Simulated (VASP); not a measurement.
# In2Se3 in VASP: relaxation of cell and atoms with PBE

Aim: the relaxation of cell and atoms of In2Se3 with PBE.

Program: VASP 6.6.1. These are calculated values, not measurements. Logs are shortened: lines on timing, memory, paths and dates and some standing lists are left out, and cuts for length are marked.

## (1) The sheet as given

The cell holds a sheet with vacuum, 5 atoms: a = 4.070 Å, b = 4.070 Å, c = 22.750 Å, α = 90.00°, β = 90.00°, γ = 120.00°.

The cell was built by a generator and needn't be a form met in nature.

## (2) Relaxation of cell and atoms, PBE

The input, INCAR:

```
PREC     = Accurate       # precision mode
ENCUT    = 600            # plane-wave cutoff, eV
EDIFF    = 1E-7           # SCF threshold, eV
ISMEAR   = 0              # smearing method
SIGMA    = 0.03           # smearing width, eV
LREAL    = False          # projectors in reciprocal space
LASPH    = True           # aspherical terms in the spheres
NELM     = 120            # most SCF steps
ALGO     = Fast           # electronic algorithm
ISIF     = 3              # what is computed and relaxed
LWAVE    = False          # write WAVECAR
LCHARG   = False          # write CHGCAR
GGA      = PE             # functional
IBRION   = 2              # ionic algorithm
NSW      = 60             # ionic steps
EDIFFG   = -0.005         # ionic threshold
LATTICE_CONSTRAINTS= .TRUE. .TRUE. .FALSE.
KPAR     = 2
```

The input, KPOINTS:

```
regular mesh
0
Gamma
  12 12 1
```

The input, POSCAR:

```
In2Se3
1.0
    4.0700000000      0.0000000000      0.0000000000
   -2.0350000000      3.5247233900      0.0000000000
    0.0000000000      0.0000000000     22.7500000000
Se In
3 2
Direct
    0.3333330000      0.6666670000      0.3516483500
    0.6666670000      0.3333330000      0.5120879100
    0.3333330000      0.6666670000      0.6483516500
    0.6666670000      0.3333330000      0.4000000000
    0.0000000000      0.0000000000      0.5868131900
```

Potentials or basis: VASP PAW PBE potentials, release 64 (Se, In_d).

On the command line:

```
$ cat potpaw_PBE.64/Se/POTCAR potpaw_PBE.64/In_d/POTCAR > POTCAR
$ mpirun -np 2 vasp_std > vasp.out
```

OUTCAR:

```text
PREC = Accurate
   ENCUT = 600
   EDIFF = 1E-7
   ISMEAR = 0
   LREAL = False
   LASPH = True
   NELM = 120
   ISIF = 3
   GGA = PE
   IBRION = 2
   NSW = 60
   EDIFFG = -0.005

 ion  position               nearest neighbor table
   1  0.333  0.667  0.352-   4 2.59   4 2.59   4 2.59
   2  0.667  0.333  0.512-   4 2.55   5 2.90   5 2.90   5 2.90
   3  0.333  0.667  0.648-   5 2.74   5 2.74   5 2.74
   4  0.667  0.333  0.400-   2 2.55   1 2.59   1 2.59   1 2.59
   5  0.000  0.000  0.587-   3 2.74   3 2.74   3 2.74   2 2.90   2 2.90   2 2.90

  LATTYP: Found a hexagonal cell.
 ALAT       =     4.0700000000
 C/A-ratio  =     5.5896805897

  Lattice vectors:

 A1 = (   4.0700000000,   0.0000000000,   0.0000000000)
 A2 = (  -2.0350000000,   3.5247233900,   0.0000000000)
 A3 = (   0.0000000000,   0.0000000000,  22.7500000000)

Analysis of symmetry for initial positions (statically):
=====================================================================
 Subroutine PRICEL returns:
 Original cell was already a primitive cell.

 Routine SETGRP: Setting up the symmetry group for a
 hexagonal supercell.

 Subroutine GETGRP returns: Found  6 space group operations
 (whereof  6 operations were pure point group operations)
 out of a pool of 24 trial point group operations.

The static configuration has the point symmetry C_3v.

Analysis of symmetry for dynamics (positions and initial velocities):
=====================================================================
 Subroutine PRICEL returns:
 Original cell was already a primitive cell.

 Routine SETGRP: Setting up the symmetry group for a
 hexagonal supercell.

 Subroutine GETGRP returns: Found  6 space group operations
 (whereof  6 operations were pure point group operations)
 out of a pool of 24 trial point group operations.

The dynamic configuration has the point symmetry C_3v.

 Subroutine INISYM returns: Found  6 space group operations
 (whereof  6 operations are pure point group operations),
 and found     1 'primitive' translations

----------------------------------------------------------------------------------------

                                     Primitive cell

  volume of cell :     326.3630

  direct lattice vectors                    reciprocal lattice vectors
     4.070000000  0.000000000  0.000000000     0.245700246  0.141855103  0.000000000
    -2.035000000  3.524723390  0.000000000     0.000000000  0.283710206  0.000000000
     0.000000000  0.000000000 22.750000000     0.000000000  0.000000000  0.043956044

  length of vectors
     4.070000000  4.069999997 22.750000000     0.283710206  0.283710206  0.043956044

  position of ions in fractional coordinates (direct lattice)
     0.333333000  0.666667000  0.351648350
     0.666667000  0.333333000  0.512087910
     0.333333000  0.666667000  0.648351650
     0.666667000  0.333333000  0.400000000
     0.000000000  0.000000000  0.586813190

  ion indices of the primitive-cell ions
   primitive index   ion index
                 1           1
                 2           2
                 3           3
                 4           4
                 5           5

----------------------------------------------------------------------------------------

 KPOINTS: regular mesh

Automatic generation of k-mesh.
 Grid dimensions read from file:
 generate k-points for:   12   12    1

 Generating k-lattice:

  Cartesian coordinates                     Fractional coordinates (reciprocal lattice)
     0.020475020  0.011821259  0.000000000     0.083333333 -0.000000000  0.000000000
     0.000000000  0.023642517  0.000000000     0.000000000  0.083333333  0.000000000
     0.000000000  0.000000000  0.043956044     0.000000000  0.000000000  1.000000000

  Length of vectors
     0.023642517  0.023642517  0.043956044

  Shift w.r.t. Gamma in fractional coordinates (k-lattice)
     0.000000000  0.000000000  0.000000000

 Subroutine IBZKPT returns following result:
 ===========================================

 Found     19 irreducible k-points:

 Following reciprocal coordinates:
            Coordinates               Weight
  0.000000  0.000000  0.000000      1.000000
  0.083333  0.000000  0.000000      6.000000
  0.166667  0.000000  0.000000      6.000000
  0.250000 -0.000000  0.000000      6.000000
  0.333333 -0.000000  0.000000      6.000000
  0.416667  0.000000  0.000000      6.000000
[... 11 lines left out ...]
  0.333333  0.250000  0.000000     12.000000
  0.333333  0.333333  0.000000      2.000000
   k-points           NKPTS =     19   k-points in BZ     NKDIM =     19   number of bands    NBANDS=     26
   number of dos      NEDOS =    301   number of ions     NIONS =      5
   total plane-waves  NPLWV = 248832
   dimension x,y,z NGX =    36 NGY =   36 NGZ =  192
   dimension x,y,z NGXF=    72 NGYF=   72 NGZF=  384
   ions per type =               3   2
   NGX,Y,Z   is equivalent  to a cutoff of  14.70, 14.70, 14.03 a.u.
   NGXF,Y,Z  is equivalent  to a cutoff of  29.41, 29.41, 28.06 a.u.
 SYSTEM =  unknown system
   PREC   = accura    normal or accurate (medium, high low for compatibility)
   ISTART =      0    job   : 0-new  1-cont  2-samecut
   ICHARG =      2    charge: 1-file 2-atom 10-const
   ISPIN  =      1    spin polarized calculation?
   LNONCOLLINEAR =      F non collinear calculations
   LSORBIT =      F    spin-orbit coupling
   LASPH  =      T    aspherical Exc in radial PAW
   ENCUT  =  600.0 eV  44.10 Ry    6.64 a.u.   8.13  8.13 45.44*2*pi/ulx,y,z
   NELM   =    120;   NELMIN=  2; NELMDL= -5     # of ELM steps
   EDIFF  = 0.1E-06   stopping-criterion for ELM
   LREAL  =      F    real-space projection
   EDIFFG = -.5E-02   stopping-criterion for IOM
   NSW    =     60    number of steps for IOM
   IBRION =      2    ionic relax: 0-MD 1-quasi-New 2-CG
   NFREE  =      1    steps in history (QN), initial steepest desc. (CG)
   ISIF   =      3    stress and relaxation
   ISYM   =      2    0-nonsym 1-usesym 2-fastsym
   POTIM  = 0.5000    time-step for ionic-motion
   TEBEG  =    0.0;   TEEND  =   0.0 temperature during run
   PSTRESS=    0.0 pullay stress
   NELECT =      44.0000    total number of electrons
   NUPDOWN=      -1.0000    fix difference up-down
   EMIN   =  10.00;   EMAX   =-10.00  energy-range for DOS
   EFERMI =   0.00;   METHOD = LEGACY
   ISMEAR =     0;   SIGMA  =   0.03  broadening in eV -4-tet -1-fermi 0-gaus
   EFERMI_NEDOS =   21; number of points for ismear=-14 and -15
   IALGO  =     68    algorithm
   IMIX   =      4    mixing-type and parameters
     AMIX     =   0.40;   BMIX     =  1.00
     AMIX_MAG =   1.60;   BMIX_MAG =  1.00
  volume/ion in A,a.u.               =      65.27       440.48
  Fermi-wavevector in a.u.,A,eV,Ry     =   0.839445  1.586321  9.587583  0.704667
  Thomas-Fermi vector in A             =   1.953664
   LORBIT       =      0    0 simple, 1 ext, 2 COOP (PROOUT), +10 PAW based schemes
   GGA     = PE    functional components
   LHFCALC =     F    Hartree Fock is set to
   AEXX    =    0.0000 exact exchange contribution
   IVDW    =     0    specifies the selected vdW correction
   LEPSILON=     F    determine dielectric tensor
   LRPA    =     F    only Hartree local field effects (RPA)
 conjugate gradient relaxation of ions
 non-spin polarized calculation
 RMM-DIIS sequential band-by-band and
 Gauss-broadening in eV      SIGMA  =   0.03
  energy-cutoff  :      600.00
  volume of cell :      326.36
 maximum number of plane-waves:     10933
 NGX is ok and might be reduce to    36
   NGX = 17   NGY = 17   NGZ = 91

--------------------------------------- Ionic step        1  -------------------------------------------

 number of electron      43.9999997 magnetization

 Free energy of the ion-electron system (eV)
  ---------------------------------------------------
  ext. energy  EPLUGINS =         0.00000000
  ---------------------------------------------------
  free energy    TOTEN  =       -18.07580420 eV

  energy without entropy =      -18.07580420  energy(sigma->0) =      -18.07580420

------------------------ aborting loop because EDIFF is reached ----------------------------------------

  FORCE on cell =-STRESS in cart. coord.  units (eV):
  Direction    XX          YY          ZZ          XY          YZ          ZX
  --------------------------------------------------------------------------------------
  -------------------------------------------------------------------------------------
  Total        1.5271069      1.5271069      0.3512802      0.0000000      0.0000000     -0.0000000
  in kB        7.4968561      7.4968561      1.7245008      0.0000000      0.0000000     -0.0000000
  external PRESSURE =       5.5727377 kB  Pullay stress =       0.0000000 kB
[... 98 lines left out ...]
  FREE ENERGIE OF THE ION-ELECTRON SYSTEM (eV)
  ---------------------------------------------------
  free  energy   TOTEN  =       -18.1471256806 eV

  energy  without entropy=      -18.1471256806  energy(sigma->0) =      -18.14712568

[... ionic steps 4 to 13 ...]

--------------------------------------- Ionic step       14  -------------------------------------------

 number of electron      43.9999995 magnetization

------------------------ aborting loop because EDIFF is reached ----------------------------------------

  FORCE on cell =-STRESS in cart. coord.  units (eV):
  Direction    XX          YY          ZZ          XY          YZ          ZX
  --------------------------------------------------------------------------------------
  -------------------------------------------------------------------------------------
  Total        0.0385963      0.0385963      0.0064509      0.0000000      0.0000000     -0.0000000
  in kB        0.1866231      0.1866231      0.0311919      0.0000000      0.0000000     -0.0000000
  external PRESSURE =       0.1348127 kB  Pullay stress =       0.0000000 kB
[... 63 lines left out ...]
  energy  without entropy=      -18.1751385943  energy(sigma->0) =      -18.17513859

--------------------------------------- Ionic step       16  -------------------------------------------

 number of electron      43.9999995 magnetization

 Free energy of the ion-electron system (eV)
  ---------------------------------------------------
  ext. energy  EPLUGINS =         0.00000000
  ---------------------------------------------------
  free energy    TOTEN  =       -18.17514628 eV

  energy without entropy =      -18.17514628  energy(sigma->0) =      -18.17514628

 E-fermi :  -1.7027     XC(G=0):  -4.2875

 val. band max:       -1.8885288629   @ k =   0.1667   0.0000   0.0000
 cond. band min:      -1.1043210205   @ k =   0.0000   0.0000   0.0000
 fundamental gap:      0.7842078425
 Fermi energy:        -1.7027086668

 k-point     1 :       0.0000    0.0000    0.0000
  band No.  band energies     occupation
      1     -16.5495      2.00000
      2     -16.4256      2.00000
      3     -16.4256      2.00000
      4     -16.3196      2.00000
      5     -16.3196      2.00000
      6     -15.6345      2.00000
[... 572 lines left out ...]
  FREE ENERGIE OF THE ION-ELECTRON SYSTEM (eV)
  ---------------------------------------------------
  free  energy   TOTEN  =       -18.1751462789 eV

  energy  without entropy=      -18.1751462789  energy(sigma->0) =      -18.17514628

 reached required accuracy - stopping structural energy minimisation
```

Wall time 23 min (2 MPI ranks of Intel Xeon 6975P-C (Granite Rapids), shared host); peak memory 0.7 GiB.

What came out:

```yaml
Free_energy: -18.1751 eV
Relaxed_volume: 66.31 Å³/atom
Relaxed_cell: a = 4.102 Å, b = 4.102 Å, c = 22.750 Å, α = 90.00°, β = 90.00°, γ = 120.00°
Space_group_after_relaxing_to_0.05_Å: P3m1 (No. 156)
Energy_gained_by_relaxing: 19.9 meV/atom
Ionic_steps: 16
Largest_force_after_relaxing: 0.005 eV/Å
Band_gap_on_the_k_mesh: 0.78 eV, indirect (least direct gap 0.89 eV)
```

Forces on the atoms (eV/Å):
```
Se   0.000  0.000 -0.005
Se   0.000  0.000  0.004
Se   0.000  0.000 -0.003
In   0.000  0.000  0.004
In   0.000  0.000  0.000
```

The path:
```
step  energy change (eV)  largest force (eV/Å)  pressure (GPa)  volume (Å³)
   1              0.0000                0.9788            0.56       326.36
   2             -0.0713                0.5303           -0.19       336.05
   3             -0.0713                0.5179           -0.15       335.79
   4             -0.0943                0.2248           -0.06       333.71
   5             -0.0987                0.0690            0.02       332.39
   6             -0.0987                0.0749            0.02       332.32
   7             -0.0991                0.0302            0.00       332.25
   8             -0.0992                0.0139           -0.01       332.21
   9             -0.0993                0.0155            0.02       331.74
  10             -0.0993                0.0153            0.02       331.74
  11             -0.0993                0.0086            0.01       331.71
  12             -0.0993                0.0192            0.01       331.67
  13             -0.0993                0.0101            0.00       331.58
  14             -0.0993                0.0126            0.01       331.35
  15             -0.0993                0.0090            0.01       331.46
  16             -0.0993                0.0049            0.00       331.56
```

Final structure:
```
Se In
1.0
     4.10225    0.00000    0.00000
    -2.05113    3.55266    0.00000
     0.00000    0.00000   22.75000
Se In
3 2
Cartesian
  0.0000 2.3684 7.9088
  2.0511 1.1842 11.7013
  0.0000 2.3684 14.7043
  2.0511 1.1842 9.1533
  0.0000 0.0000 13.3824
```

Caveat: spin-orbit coupling is left out, which moves the levels of the heavy elements; without dispersion, layers of such crystals drift apart on relaxing, which shifts levels and gaps; volumes and pressures include the vacuum. As with any semilocal functional, this PBE gap is likely too small.
